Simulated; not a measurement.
Level of theory: DFT PBE, scalar-relativistic, plane waves, PAW. Settings: cutoff 420 eV, Γ-centred meshes spaced at most about 0.3 Å⁻¹, and about 0.25 Å⁻¹ or finer for metals (2π included), Gaussian smearing. No spin polarisation.

These are static total energies at zero pressure.

Question: Order these relaxed structures of HfSi₂N₂ by energy, lowest first, with the energy over the lowest of them.
A.

```
CELL_PARAMETERS angstrom
0.00000 3.42040 3.80566
2.29460 0.00000 3.80566
2.29460 3.42040 0.00000
ATOMIC_POSITIONS crystal
Hf 0.00000 0.00000 0.00000
Si 0.75000 0.75000 0.75000
Si 0.25000 0.25000 0.25000
N 0.32321 0.32321 0.67679
N 0.67679 0.67679 0.32321
```

B.

```
CELL_PARAMETERS angstrom
2.90284 0.00000 0.00000
-1.45142 2.51393 0.00000
0.00000 0.00000 10.33647
ATOMIC_POSITIONS crystal
Hf 0.00000 0.00000 0.00000
Si 0.66667 0.33333 0.74628
Si 0.33333 0.66667 0.25372
N 0.66667 0.33333 0.31194
N 0.33333 0.66667 0.68806
```

C.

```
CELL_PARAMETERS angstrom
1.54330 -8.02393 0.00000
1.54330 8.02393 0.00000
0.00000 0.00000 2.95411
ATOMIC_POSITIONS crystal
Hf 0.00000 0.00000 0.00000
Si 0.19185 0.80815 0.00000
Si 0.80815 0.19185 0.00000
N 0.45341 0.54660 0.50000
N 0.54660 0.45341 0.50000
```

D.

```
CELL_PARAMETERS angstrom
-2.13989 2.13989 3.93172
2.13989 -2.13989 3.93172
2.13989 2.13989 -3.93172
ATOMIC_POSITIONS crystal
Hf 0.00000 0.00000 0.00000
Si 0.35828 0.35828 0.00000
Si 0.64172 0.64172 0.00000
N 0.50000 0.00000 0.50000
N 0.00000 0.50000 0.50000
```

Answer: B (0 meV/atom), D (438 meV/atom), C (455 meV/atom), A (743 meV/atom). Forms: B P-3m1; D I4/mmm; C Cmmm; A Fmmm. D holds Si–Si pairs (shortest 2.23 Å); C holds Si–Si chains (shortest 2.42 Å) and N–N pairs (shortest 1.50 Å); A holds Si–Si chains (shortest 2.29 Å) (bonds between like non-metal atoms; other contacts aren't counted). All come from invented guesses.

The k mesh leaves some 4 meV/atom of noise in the energy of each metallic cell. No dispersion correction is applied, so the spacing and binding between layers, chains or molecules are poorly described (P-3m1), and this can change margins and order among such cells. These runs have no spin–orbit coupling, which can matter for Hf. Cells relaxed within their symmetry can be saddle points. Some structure types and database cells were kept out of the candidates from the start, so a known form may be missing.
